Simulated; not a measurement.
# What DFT gives for NbH2

```yaml
crystal:
  lattice:
    - [0.00000, 0.00000, 4.45203]
    - [2.74639, -2.74639, 2.22602]
    - [2.74639, 2.74639, -2.22602]
  atoms:
    - { symbol: Nb, position: [0.25000, 0.00000, 0.00000] }
    - { symbol: Nb, position: [0.75000, 0.00000, 0.00000] }
    - { symbol: H, position: [0.65430, 0.50000, 0.80860] }
    - { symbol: H, position: [0.15430, 0.19140, 0.50000] }
    - { symbol: H, position: [0.34570, 0.50000, 0.19140] }
    - { symbol: H, position: [0.84570, 0.80860, 0.50000] }
```

The numbers come from plane-wave PAW DFT: PBE, no spin polarisation, 420 eV, 7×7×7 Γ-centred k points, tetrahedron occupations. Nothing was relaxed.

Q: Is it stable against the elements?

A: 0.90 eV an atom against the elements' usual phases (free molecules for gases, crystals otherwise, with no correction for O₂ or N₂), so at this geometry it isn't bound against them. Relaxing would lower it.

Q: What happens at the Fermi level?

A: It is a metal, with about 2.9 states/eV a cell as the mean within 0.25 eV of the Fermi level, mostly Nb d (82 %) and H s (12 %).

Q: Where is the largest force?

A: The largest is on H3 (and as large on other atoms): 0.59 eV/Å, components (0.42, 0.42, 0.00). It makes 72° with the line to a nearest neighbour, Nb2 at 2.36 Å.

Q: Which element gives electrons and which takes them?

A: Bader charges in e: Nb +0.85, H -0.43. In the mean Nb gives up most and H takes most.

Q: What does the stress say?

A: The pressure is -2.7 GPa (compression positive), so with the atoms held at these fractions the cell would first shrink. The principal stresses -23.1, -23.1, 37.9 GPa differ, so its shape would change too.

Q: What do density and ELF say about some of the short contacts?

A: Nb–Nb at 2.23 Å: least valence density 0.92 e/Å³ and ELF 0.29 there. Nb–H at 2.36 Å: least valence density 0.24 e/Å³ and ELF 0.31 there. H–H at 2.40 Å: least valence density 0.06 e/Å³ and ELF 0.06 there. These are pseudo-fields; inside the PAW spheres they differ from the all-electron ones.

Origin: a known structure type with other elements, at an estimated volume, so it need not be a known compound. Caveats: empty levels are not fully converged; forces and stress under tetrahedra may miss the slope of the energy.

Time and hardware: the run behind this (6 atoms in its input) took 56 s (wall time) on one thread (processor not recorded). The program was a development build.
